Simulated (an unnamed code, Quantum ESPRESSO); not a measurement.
# 4 layers of LiF(001) between Al(100) leads: ballistic transmission, part 2 of 4

How well does the junction conduct in the ballistic limit? It is: 4 layers of LiF(001) between Al(100) leads.

Quantum ESPRESSO 7.5; plane-wave DFT, LDA, GBRV ultrasoft pseudopotentials; cross-check by the unnamed code with PAW datasets.

So far. Step 2 (SCF with pw.x): The run needed 42 iterations to bring the estimated error under 1e-07 Ry; the largest force on any atom, held or free, is 0.69 eV/Å.

## 3. Transmission with pwcond.x

Level of this step: transmission by pwcond, lead and junction from one cell; plane-wave DFT, LDA, GBRV ultrasoft pseudopotentials (Quantum ESPRESSO).

prefixt takes both regions from one run: the lead from 0 to bdl, the scattering region from bdl to bds (units of alat). ikind = 1 puts the same lead on both sides. The program's T_tot counts both spins in a run without spin; the tables below give T per spin.

The input, cond.in:

```
&inputcond
  outdir = './out'
  prefixt = 'scf'
  tran_file = 'cond.dat'
  bdl = 2.8284271247
  bds = 11.4887349300
  ikind = 1
  ewind = 4.0
  epsproj = 1e-05
  nz1 = 7
  energy0 = 0.4
  denergy = -0.4
/
28
  0.00000000 0.00000000 0.00694444
  0.00000000 0.08333333 0.02777778
  0.00000000 0.16666667 0.02777778
  0.00000000 0.25000000 0.02777778
  0.00000000 0.33333333 0.02777778
  0.00000000 0.41666667 0.02777778
  0.00000000 0.50000000 0.01388889
  0.08333333 0.08333333 0.02777778
  0.08333333 0.16666667 0.05555556
  0.08333333 0.25000000 0.05555556
  0.08333333 0.33333333 0.05555556
  0.08333333 0.41666667 0.05555556
  0.08333333 0.50000000 0.02777778
  0.16666667 0.16666667 0.02777778
  0.16666667 0.25000000 0.05555556
  0.16666667 0.33333333 0.05555556
  0.16666667 0.41666667 0.05555556
  0.16666667 0.50000000 0.02777778
  0.25000000 0.25000000 0.02777778
  0.25000000 0.33333333 0.05555556
  0.25000000 0.41666667 0.05555556
  0.25000000 0.50000000 0.02777778
  0.33333333 0.33333333 0.02777778
  0.33333333 0.41666667 0.05555556
  0.33333333 0.50000000 0.02777778
  0.41666667 0.41666667 0.02777778
  0.41666667 0.50000000 0.02777778
  0.50000000 0.50000000 0.00694444
3
```

On the command line:

```sh
$ OMP_NUM_THREADS=1 mpirun -n 2 pwcond.x -in cond.in > cond.out
```

The log of the run:

```text
[banner, memory and clock lines left out]
Program PWCOND v.7.5 starts

          URL

     ./out/scf.save/

     IMPORTANT: XC functional enforced from input :
     Exchange-correlation= PZ
                           (   1   1   0   0   0   0   0)
     Any further DFT definition will be discarded
     Please, verify this is what you really want

     Reading collected, re-writing distributed wavefunctions

===== INPUT FILE containing all the regions =====

     GEOMETRY:

     lattice parameter (alat)  =       5.3984  a.u.
     the volume                =    1807.4567 (a.u.)^3
     the cross section         =      29.1427 (a.u.)^2
     l of the unit cell        =      11.4887 (alat)
     number of atoms/cell      =           20
     number of atomic types    =            3

     crystal axes: (cart. coord. in units of alat)
               a(1) = (  1.0000  0.0000  0.0000 )
               a(2) = (  0.0000  1.0000  0.0000 )
               a(3) = (  0.0000  0.0000 11.4887 )

   Cartesian axes

     site n.     atom                  positions (alat units)
          1        Al     tau(  1)=(  0.0000  0.0000 11.4887  )
          2        Al     tau(  2)=(  0.5000  0.5000  0.7071  )
          3        Al     tau(  3)=(  0.0000  0.0000  1.4142  )
          4        Al     tau(  4)=(  0.5000  0.5000  2.1213  )
          5        Al     tau(  5)=(  0.0000  0.0000  2.8284  )
          6        Al     tau(  6)=(  0.5000  0.5000  3.5355  )
          7        F      tau(  7)=(  0.5000  0.5000  4.3407  )
          8        Li     tau(  8)=(  0.0000  0.0000  4.3407  )
          9        F      tau(  9)=(  0.0000  0.0000  5.0408  )
         10        Li     tau( 10)=(  0.5000  0.5000  5.0408  )
         11        F      tau( 11)=(  0.5000  0.5000  5.7409  )
         12        Li     tau( 12)=(  0.0000  0.0000  5.7409  )
         13        F      tau( 13)=(  0.0000  0.0000  6.4410  )
         14        Li     tau( 14)=(  0.5000  0.5000  6.4410  )
         15        Al     tau( 15)=(  0.0000  0.0000  7.2461  )
         16        Al     tau( 16)=(  0.5000  0.5000  7.9532  )
         17        Al     tau( 17)=(  0.0000  0.0000  8.6603  )
         18        Al     tau( 18)=(  0.5000  0.5000  9.3674  )
         19        Al     tau( 19)=(  0.0000  0.0000 10.0745  )
         20        Al     tau( 20)=(  0.5000  0.5000 10.7816  )

     nr1s                      =           24
     nr2s                      =           24
     nr3s                      =          250
     nr1sx                     =           24
     nr2sx                     =           24
     nr3sx                     =          250
     nr1                       =           25
     nr2                       =           25
     nr3                       =          288
     nr1x                      =           25
     nr2x                      =           25
     nr3x                      =          288

 _______________________________
  Radii of nonlocal spheres:

     type       ibeta     ang. mom.          radius (alat units)
       Al         1         0                    0.3554
       Al         2         1                    0.3554
       Al         3         2                    0.3554
       F          1         0                    0.2615
       F          2         0                    0.2615
       F          3         1                    0.2615
       F          4         1                    0.2615
       Li         1         0                    0.3735
       Li         2         0                    0.3735
       Li         3         0                    0.3735
       Li         4         1                    0.3735
       Li         5         1                    0.3735
----- General information -----

--- T calc. with identical leads (ikind=1) ---

     nrx                       =           24
     nry                       =           24
     nz1                       =            7

     energy0               =         4.0E-01
     denergy               =        -4.0E-01
     nenergy               =          3
     ecut2d                =         4.0E+01
     ewind                 =         4.0E+00
     epsproj               =         1.0E-05

     number of k_|| points=   28
                       cryst. coord.
        k(    1) = (   0.0000000   0.0000000), wk =   0.0069444
        k(    2) = (   0.0000000   0.0833333), wk =   0.0277778
        k(    3) = (   0.0000000   0.1666667), wk =   0.0277778
        k(    4) = (   0.0000000   0.2500000), wk =   0.0277778
        k(    5) = (   0.0000000   0.3333333), wk =   0.0277778
        k(    6) = (   0.0000000   0.4166667), wk =   0.0277778
        k(    7) = (   0.0000000   0.5000000), wk =   0.0138889
        k(    8) = (   0.0833333   0.0833333), wk =   0.0277778
        k(    9) = (   0.0833333   0.1666667), wk =   0.0555556
        k(   10) = (   0.0833333   0.2500000), wk =   0.0555556
        k(   11) = (   0.0833333   0.3333333), wk =   0.0555556
        k(   12) = (   0.0833333   0.4166667), wk =   0.0555556
        k(   13) = (   0.0833333   0.5000000), wk =   0.0277778
        k(   14) = (   0.1666667   0.1666667), wk =   0.0277778
        k(   15) = (   0.1666667   0.2500000), wk =   0.0555556
        k(   16) = (   0.1666667   0.3333333), wk =   0.0555556
        k(   17) = (   0.1666667   0.4166667), wk =   0.0555556
        k(   18) = (   0.1666667   0.5000000), wk =   0.0277778
        k(   19) = (   0.2500000   0.2500000), wk =   0.0277778
        k(   20) = (   0.2500000   0.3333333), wk =   0.0555556
        k(   21) = (   0.2500000   0.4166667), wk =   0.0555556
        k(   22) = (   0.2500000   0.5000000), wk =   0.0277778
        k(   23) = (   0.3333333   0.3333333), wk =   0.0277778
        k(   24) = (   0.3333333   0.4166667), wk =   0.0555556
        k(   25) = (   0.3333333   0.5000000), wk =   0.0277778
        k(   26) = (   0.4166667   0.4166667), wk =   0.0277778
        k(   27) = (   0.4166667   0.5000000), wk =   0.0277778
        k(   28) = (   0.5000000   0.5000000), wk =   0.0069444
----- Information about left/right lead -----

     nocros                   =            9
     noins                    =           27
     norb                     =           45
     norbf                    =          149
     nrz                      =           62

      iorb      type   ibeta   ang. mom.   m       position (alat)
        1        1       1        0        1   taunew(   1)=(  0.0000  0.0000  0.0000)
        2        1       2        1        1   taunew(   2)=(  0.0000  0.0000  0.0000)
        3        1       2        1        2   taunew(   3)=(  0.0000  0.0000  0.0000)
        4        1       2        1        3   taunew(   4)=(  0.0000  0.0000  0.0000)
[...]
125        1       2        1        2   taunew( 125)=(  0.0000  0.0000  7.2461)
      126        1       2        1        3   taunew( 126)=(  0.0000  0.0000  7.2461)
      127        1       3        2        1   taunew( 127)=(  0.0000  0.0000  7.2461)
      128        1       3        2        2   taunew( 128)=(  0.0000  0.0000  7.2461)
      129        1       3        2        3   taunew( 129)=(  0.0000  0.0000  7.2461)
      130        1       3        2        4   taunew( 130)=(  0.0000  0.0000  7.2461)
      131        1       3        2        5   taunew( 131)=(  0.0000  0.0000  7.2461)
      132        1       1        0        1   taunew( 132)=(  0.5000  0.5000  7.9532)
      133        1       2        1        1   taunew( 133)=(  0.5000  0.5000  7.9532)
      134        1       2        1        2   taunew( 134)=(  0.5000  0.5000  7.9532)
      135        1       2        1        3   taunew( 135)=(  0.5000  0.5000  7.9532)
      136        1       3        2        1   taunew( 136)=(  0.5000  0.5000  7.9532)
      137        1       3        2        2   taunew( 137)=(  0.5000  0.5000  7.9532)
      138        1       3        2        3   taunew( 138)=(  0.5000  0.5000  7.9532)
      139        1       3        2        4   taunew( 139)=(  0.5000  0.5000  7.9532)
      140        1       3        2        5   taunew( 140)=(  0.5000  0.5000  7.9532)
      141        1       1        0        1   taunew( 141)=(  0.0000  0.0000  8.6603)
      142        1       2        1        1   taunew( 142)=(  0.0000  0.0000  8.6603)
      143        1       2        1        2   taunew( 143)=(  0.0000  0.0000  8.6603)
      144        1       2        1        3   taunew( 144)=(  0.0000  0.0000  8.6603)
      145        1       3        2        1   taunew( 145)=(  0.0000  0.0000  8.6603)
      146        1       3        2        2   taunew( 146)=(  0.0000  0.0000  8.6603)
      147        1       3        2        3   taunew( 147)=(  0.0000  0.0000  8.6603)
      148        1       3        2        4   taunew( 148)=(  0.0000  0.0000  8.6603)
      149        1       3        2        5   taunew( 149)=(  0.0000  0.0000  8.6603)
 ngper, shell number =           97          16
 ngper, n2d =           97          57
---  E-Ef =    0.4000000  k =    0.0000000   0.0000000
---  ie =          1  ik =          1
 Nchannels of the left tip =            1
 Right moving states:
   k1(2pi/a)   k2(2pi/a)   E-Ef (eV)
   0.2794507  -0.0000027   0.4000000
 Left moving states:
   k1(2pi/a)   k2(2pi/a)   E-Ef (eV)
  -0.2794507  -0.0000027   0.4000000

 to transmit
 Band j to band i transmissions and reflections:
    j         i     |T_ij|^2    |R_ij|^2

    1 -->     1     0.00004     0.99996
   Total T_j, R_j =    0.00004  0.99996

E-Ef(ev), T(x2 spins) =    0.4000000   0.0000735
---  E-Ef =    0.0000000  k =    0.0000000   0.0000000
---  ie =          2  ik =          1
 Nchannels of the left tip =            1
 Right moving states:
   k1(2pi/a)   k2(2pi/a)   E-Ef (eV)
   0.2362499  -0.0000027   0.0000000
 Left moving states:
   k1(2pi/a)   k2(2pi/a)   E-Ef (eV)
  -0.2362499  -0.0000027   0.0000000

 to transmit
 Band j to band i transmissions and reflections:
    j         i     |T_ij|^2    |R_ij|^2

    1 -->     1     0.00002     0.99998
   Total T_j, R_j =    0.00002  0.99998

E-Ef(ev), T(x2 spins) =    0.0000000   0.0000388
---  E-Ef =   -0.4000000  k =    0.0000000   0.0000000
---  ie =          3  ik =          1
 Nchannels of the left tip =            1
 Right moving states:
   k1(2pi/a)   k2(2pi/a)   E-Ef (eV)
   0.1915430  -0.0000028  -0.4000000
 Left moving states:
   k1(2pi/a)   k2(2pi/a)   E-Ef (eV)
  -0.1915430  -0.0000028  -0.4000000

 to transmit
 Band j to band i transmissions and reflections:
    j         i     |T_ij|^2    |R_ij|^2

    1 -->     1     0.00001     0.99999
   Total T_j, R_j =    0.00001  0.99999

E-Ef(ev), T(x2 spins) =   -0.4000000   0.0000217
 ngper, shell number =           95          53
 ngper, n2d =           95          61
[... further energies and points left out ...]
---  E-Ef =    0.4000000  k =    0.5000000   0.5000000
---  ie =          1  ik =         28
 Nchannels of the left tip =            2
 Right moving states:
   k1(2pi/a)   k2(2pi/a)   E-Ef (eV)
   0.2575226  -0.0000037   0.4000000
   0.2575226  -0.0000037   0.4000000
 Left moving states:
   k1(2pi/a)   k2(2pi/a)   E-Ef (eV)
  -0.2575226  -0.0000037   0.4000000
  -0.2575226  -0.0000037   0.4000000

 to transmit
 Band j to band i transmissions and reflections:
    j         i     |T_ij|^2    |R_ij|^2

    1 -->     1     0.00000     0.60383
    1 -->     2     0.00000     0.39617
   Total T_j, R_j =    0.00000  1.00000

    2 -->     1     0.00000     0.39617
    2 -->     2     0.00000     0.60383
   Total T_j, R_j =    0.00000  1.00000

E-Ef(ev), T(x2 spins) =    0.4000000   0.0000001
---  E-Ef =    0.0000000  k =    0.5000000   0.5000000
---  ie =          2  ik =         28
 Nchannels of the left tip =            4
 Right moving states:
   k1(2pi/a)   k2(2pi/a)   E-Ef (eV)
  -0.1207811   0.0000017   0.0000000
  -0.1229265  -0.0000091   0.0000000
   0.1789607  -0.0000038   0.0000000
   0.1789607  -0.0000038   0.0000000
 Left moving states:
   k1(2pi/a)   k2(2pi/a)   E-Ef (eV)
   0.1207811   0.0000017   0.0000000
   0.1229265  -0.0000091   0.0000000
  -0.1789607  -0.0000038   0.0000000
  -0.1789607  -0.0000038   0.0000000

 to transmit
 Band j to band i transmissions and reflections:
    j         i     |T_ij|^2    |R_ij|^2

    1 -->     1     0.00000     1.00000
    1 -->     2     0.00000     0.00000
    1 -->     3     0.00000     0.00000
    1 -->     4     0.00000     0.00000
   Total T_j, R_j =    0.00000  1.00000

    2 -->     1     0.00000     0.00000
    2 -->     2     0.00000     1.00000
    2 -->     3     0.00000     0.00000
    2 -->     4     0.00000     0.00000
   Total T_j, R_j =    0.00000  1.00000

    3 -->     1     0.00000     0.00000
    3 -->     2     0.00000     0.00000
    3 -->     3     0.00000     0.02119
    3 -->     4     0.00000     0.97881
   Total T_j, R_j =    0.00000  1.00000

    4 -->     1     0.00000     0.00000
    4 -->     2     0.00000     0.00000
    4 -->     3     0.00000     0.97881
    4 -->     4     0.00000     0.02119
   Total T_j, R_j =    0.00000  1.00000

E-Ef(ev), T(x2 spins) =    0.0000000   0.0000002
---  E-Ef =   -0.4000000  k =    0.5000000   0.5000000
---  ie =          3  ik =         28
 Nchannels of the left tip =            4
 Right moving states:
   k1(2pi/a)   k2(2pi/a)   E-Ef (eV)
   0.0947718  -0.0000040  -0.4000000
   0.0947718  -0.0000040  -0.4000000
  -0.2505788   0.0000017  -0.4000000
  -0.2514225  -0.0000089  -0.4000000
 Left moving states:
   k1(2pi/a)   k2(2pi/a)   E-Ef (eV)
  -0.0947719  -0.0000040  -0.4000000
  -0.0947719  -0.0000040  -0.4000000
   0.2505788   0.0000017  -0.4000000
   0.2514225  -0.0000089  -0.4000000

 to transmit
 Band j to band i transmissions and reflections:
    j         i     |T_ij|^2    |R_ij|^2

    1 -->     1     0.00000     0.88627
    1 -->     2     0.00000     0.11373
    1 -->     3     0.00000     0.00000
    1 -->     4     0.00000     0.00000
   Total T_j, R_j =    0.00000  1.00000

    2 -->     1     0.00000     0.11373
    2 -->     2     0.00000     0.88627
    2 -->     3     0.00000     0.00000
    2 -->     4     0.00000     0.00000
   Total T_j, R_j =    0.00000  1.00000

    3 -->     1     0.00000     0.00000
    3 -->     2     0.00000     0.00000
    3 -->     3     0.00000     1.00000
    3 -->     4     0.00000     0.00000
   Total T_j, R_j =    0.00000  1.00000

    4 -->     1     0.00000     0.00000
    4 -->     2     0.00000     0.00000
    4 -->     3     0.00000     0.00000
    4 -->     4     0.00000     1.00000
   Total T_j, R_j =    0.00000  1.00000

E-Ef(ev), T(x2 spins) =   -0.4000000   0.0000003
   T_tot     0.40000      0.20983E-04
   T_tot     0.00000      0.20530E-04
   T_tot    -0.40000      0.18779E-04

Note: The following floating-point exceptions are signalling: IEEE_UNDERFLOW_FLAG
Note: The following floating-point exceptions are signalling: IEEE_UNDERFLOW_FLAG
```

Numbers from this step:

```
lead channels at the Fermi level, one spin : 1.590
transmission at the Fermi level, one spin  : 1.03e-5
conductance                                : 1.03e-5 G₀
```

Per spin; mean over the k mesh across the current. Table of open channels, zone mean by energy, zero at the Fermi level:

```tsv
energy (eV)	open channels, zone mean
-0.400	1.62
0.000	1.59
0.400	1.63
```

Per spin; mean over the k mesh across the current. The transmission, zone mean by energy, zero at the Fermi level:

```tsv
energy (eV)	transmission, zone mean
-0.400	9.4e-6
0.000	1.0e-5
0.400	1.0e-5
```

At 0.000 eV; k in fractions of b1, b2. Transmission by k point:

```tsv
k1	k2	weight	t	channels
0	0	0.006944	1.94e-5	1
0	0.08333	0.02778	5.15e-6	1
0	0.1667	0.02778	1.75e-6	1
0	0.25	0.02778	9.30e-6	2
0	0.3333	0.02778	4.50e-6	1
0	0.4167	0.02778	2.77e-5	1
0	0.5	0.01389	1.04e-4	2
0.08333	0.08333	0.02778	6.00e-7	1
0.08333	0.1667	0.05556	2.40e-6	1
0.08333	0.25	0.05556	6.15e-6	2
0.08333	0.3333	0.05556	3.60e-6	1
0.08333	0.4167	0.05556	4.47e-5	2
0.08333	0.5	0.02778	7.00e-5	2
0.1667	0.1667	0.02778	2.15e-6	1
0.1667	0.25	0.05556	1.50e-7	1
0.1667	0.3333	0.05556	1.95e-6	1
0.1667	0.4167	0.05556	1.83e-5	2
0.1667	0.5	0.02778	2.28e-5	2
0.25	0.25	0.02778	0	1
0.25	0.3333	0.05556	2.50e-7	1
0.25	0.4167	0.05556	3.80e-6	2
0.25	0.5	0.02778	3.85e-6	2
0.3333	0.3333	0.02778	1.45e-6	3
0.3333	0.4167	0.05556	1.00e-7	1
0.3333	0.5	0.02778	4.50e-7	2
0.4167	0.4167	0.02778	2.50e-7	3
0.4167	0.5	0.02778	1.00e-7	4
0.5	0.5	0.006944	1.00e-7	4
```

At no point does T exceed the number of channels.

(Part 2 of 4 ends here.)

[Logs are printed without paths, hosts, clocks, repeated set-up lines and the standing remarks that a program may print on its own settings, such as how far it seeks lower states.]

[Hosts, paths, dates, database ids (printed as entryN), source tags and the programs' standing remarks are cut or masked in the printed files.]

[Maps of the electrostatic potential energy from the unnamed code leave out the sawtooth potential of an applied field or a dipole correction, so their vacuum need not be flat; planar profiles and work functions include it.]
